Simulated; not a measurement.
The calculation used DFT PBE, scalar-relativistic, plane waves, PAW. Settings: cutoff 420 eV, Γ-centred meshes spaced at most about 0.3 Å⁻¹, and about 0.25 Å⁻¹ or finer for metals (2π included), Gaussian smearing. No spin polarisation.

All energies are static (0 K, no zero-point motion).

Two forms of Zr₂ScF₃ were relaxed alike.

1.

```yaml
crystal:
  lattice:
    - [3.42622, 0.00000, 0.00000]
    - [-1.71311, 2.96720, 0.00000]
    - [0.00000, 0.00000, 10.98961]
  atoms:
    - { symbol: Zr, position: [0.66667, 0.33333, 0.32498] }
    - { symbol: Zr, position: [0.33333, 0.66667, 0.10986] }
    - { symbol: Sc, position: [0.33333, 0.66667, 0.62453] }
    - { symbol: F, position: [0.00000, 0.00000, 0.58780] }
    - { symbol: F, position: [0.66667, 0.33333, 0.71767] }
    - { symbol: F, position: [0.00000, 0.00000, 0.99716] }
```

2.

```yaml
crystal:
  lattice:
    - [5.58078, 0.00000, 0.00000]
    - [-2.79039, 4.83309, 0.00000]
    - [0.00000, 0.00000, 8.05974]
  atoms:
    - { symbol: Zr, position: [0.00000, 0.00000, 0.19788] }
    - { symbol: Zr, position: [0.34377, 0.00000, 0.48852] }
    - { symbol: Zr, position: [0.00000, 0.34377, 0.48852] }
    - { symbol: Zr, position: [0.65623, 0.65623, 0.48852] }
    - { symbol: Sc, position: [0.66667, 0.33333, 0.16722] }
    - { symbol: Sc, position: [0.33333, 0.66667, 0.16722] }
    - { symbol: F, position: [0.00000, 0.34096, 0.02128] }
    - { symbol: F, position: [0.34096, 0.00000, 0.02128] }
    - { symbol: F, position: [0.65904, 0.65904, 0.02128] }
    - { symbol: F, position: [0.00000, 0.68075, 0.65276] }
    - { symbol: F, position: [0.68075, 0.00000, 0.65276] }
    - { symbol: F, position: [0.31925, 0.31925, 0.65276] }
```

Question: Which form is favoured at zero pressure, and by what margin per atom?

Answer: Cell 2 is lower, by 91 meV/atom. Cell 1 has space group P3m1 (No. 156), 18.6 Å³/atom and no gap on its mesh; cell 2 has space group P31m (No. 157), 18.1 Å³/atom and a gap of 0.28 eV. Counting F atoms around Sc and Zr (those within 1.25 times the shortest such distance or 1.15 times the sum of covalent radii; a plus sign parts nearer from farther groups; the shortest distance is added where it is long for a bond; a slash parts the counts of unlike sites), cell 1 has Zr 3/3+4 from 3.5 Å, Sc 3+3 and cell 2 has Zr 3, Sc 3. In cell 1, Zr on its first site is surrounded by 3 Zr at 3.08 Å, 6 Zr at 3.43 Å and 3 F at 3.50 Å; Sc has 3 F at 2.02 Å and 3 F at 2.23 Å; F on its first site is surrounded by 3 Sc at 2.02 Å, 3 F at 2.44 Å, 6 F at 3.43 Å and 3 Zr at 3.50 Å; 3 more sites not described. In cell 2, Zr on a site of symmetry 3m is surrounded by 3 F at 2.38 Å, 3 Zr at 3.03 Å and 6 Sc at 3.23 Å; Sc is surrounded by 3 F at 2.18 Å, 6 Zr at 3.17–3.23 Å and 3 Sc at 3.22 Å; F on its first site is surrounded by 2 Sc at 2.18 Å and 1 Zr at 2.38 Å; 2 more sites not described. Both come from invented guesses.

No dispersion correction is applied, so the spacing and binding between layers, chains or molecules are poorly described (P3m1, P31m), and this can change margins and order among such cells. Kohn–Sham gaps at this level usually fall short of measured ones. Cells relaxed within their symmetry can be saddle points.
